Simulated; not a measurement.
# Two states of FeCuF₂

```
Fe F Cu
1.0
     1.59896    2.75494   -0.00520
    -1.58640    2.74769   -0.00206
    -1.59651    0.90558    5.97581
Fe F Cu
1 2 1
Direct
  0.53202 0.92817 0.49898
  0.17762 0.81932 0.27521
  0.87166 0.20825 0.66998
  0.93541 0.08207 0.00028
```

Single point with PBE, with U_eff = 5.7 eV on Cu d, U_eff = 4.21 eV on Fe d (all-electron-ortho-atomic projectors). Cutoff 420 eV, PAW datasets, 7×7×3 (shifted by 0, 0, 0.5 steps) k mesh, methfessel-paxton filling (width 0.0219 eV).

State A: Fe1 along (-0.07, 0.55, 0.83) (spinors with spin-orbit coupling). State B: Fe1 along (0.36, 0.34, 0.87) (spinors with spin-orbit coupling).

Which state is lower, and how do they differ?

They are level within 1 meV an atom.

```tsv
state	free energy (meV/atom)	largest moment in a small sphere (μB)	net moment (μB/cell)	gap on mesh (eV)	pressure (GPa)	largest force (eV/Å)
A	0.7	3.25	3.65	metal	18.4	4.79
B	0.0	3.25	3.65	metal	18.7	4.74
```

Origin: a cell with some sites substituted, so it need not be a known compound. Caveats: another magnetic order, which this cell may not hold, can open a gap; the k mesh is coarse if the cell is a metal; atoms or cell far from equilibrium; the SCF threshold is loose for a stress.

Run times: of two timed runs behind this (inputs of 4 atoms), the shorter needed 3.6 min of wall time and the longer 3.8 min, on 2 threads (processor not recorded). The program was a development build.
